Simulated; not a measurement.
# Hf₃H₄: competing structures

The calculation used an electronic-structure code, DFT PBE, scalar-relativistic, plane waves, PAW. Settings: cutoff 420 eV, Γ-centred meshes spaced at most about 0.3 Å⁻¹, and about 0.25 Å⁻¹ or finer for metals (2π included), Gaussian smearing. No spin polarisation.

The zero of energy is the elements' standard structures at the same level (H₂ as a molecule); no fitted shifts are applied.

Temperature and zero-point effects are left out. Larger cells and other orderings weren't all tried, so the list isn't exhaustive. For metals, differences of a few meV/atom aren't resolved. These runs have no spin–orbit coupling, which can matter for Hf. With hydrogen, zero-point motion can shift formation energies by some tens of meV/atom.

Invented guesses were relaxed alike, and ends that match in structure were merged. ΔE counts from the first row. Coordination counts H atoms around Hf (those within 1.25 times the shortest such distance or 1.15 times the sum of covalent radii, 1.27 where that leaves under three; a slash parts the counts of unlike sites). The ends were matched against large subsets of the Crystallography Open Database and the Materials Project, so a missing match doesn't prove that a structure is unreported.

```tsv
#	reached from	type and space group	atoms	Å³/atom	coordination	ΔE (meV/atom)	gap on mesh (eV)	in databases
1	random cell	Immm (No. 71)	7	11.0	Hf 4/6	0	0.00	no match
2	a cell proposed by chemical analogy	I4/mmm (No. 139)	7	11.0	Hf 4/8	6	0.00	no match
3	a cell proposed by chemical analogy	P-3m1 (No. 164)	7	11.0	Hf 4/8	6	0.00	no match
4	a cell proposed by chemical analogy	P-3m1 (No. 164)	7	11.1	Hf 5/6	19	0.00	no match
5	Al4C3 type (R-3m)	R-3m (No. 166)	7	11.0	Hf 5/6	58	0.00	no match
```

The lowest: Space group Immm (No. 71), orthorhombic, a = 3.276 Å, b = 4.711 Å, c = 9.996 Å. Hf on a site of symmetry mm2 is surrounded by 6 H at 2.03–2.11 Å and 7 Hf at 3.11–3.28 Å; Hf on a site of symmetry mmm is surrounded by 4 H at 2.04 Å; H has 4 Hf at 2.03–2.11 Å and 4 H at 2.31–2.40 Å. Its energy over the elements is −0.42 eV/atom. Whether it is stable depends on the other phases of the system, which aren't compared here. An observed structure of this formula, if there is one, may be missing.

```cif
data_structure
_symmetry_space_group_name_H-M 'Immm'
_symmetry_Int_Tables_number 71
_cell_length_a 3.2760
_cell_length_b 4.7115
_cell_length_c 9.9959
_cell_angle_alpha 90.000
_cell_angle_beta 90.000
_cell_angle_gamma 90.000
_cell_volume 154.29
loop_
_atom_site_label
_atom_site_type_symbol
_atom_site_symmetry_multiplicity
_atom_site_Wyckoff_symbol
_atom_site_fract_x
_atom_site_fract_y
_atom_site_fract_z
_atom_site_occupancy
Hf1 Hf 4 j 0.00000 0.50000 0.84420 1
Hf2 Hf 2 b 0.50000 0.00000 0.00000 1
H1 H 8 l 0.50000 0.24556 0.83236 1
```

The second: Space group I4/mmm (No. 139), tetragonal, a = 3.298 Å, c = 14.193 Å. Hf on a site of symmetry 4/mmm is surrounded by 8 H at 2.03 Å; Hf on a site of symmetry 4mm is surrounded by 4 H at 2.12 Å and 4 Hf at 3.11 Å; H is surrounded by 4 Hf at 2.03–2.12 Å and 5 H at 2.33–2.37 Å. Counting H atoms around Hf, the first has Hf 4/6 and the second has Hf 4/8. Cells relaxed within their symmetry can be saddle points. Some types were kept out of the candidates beforehand, so the set may lack a known form.
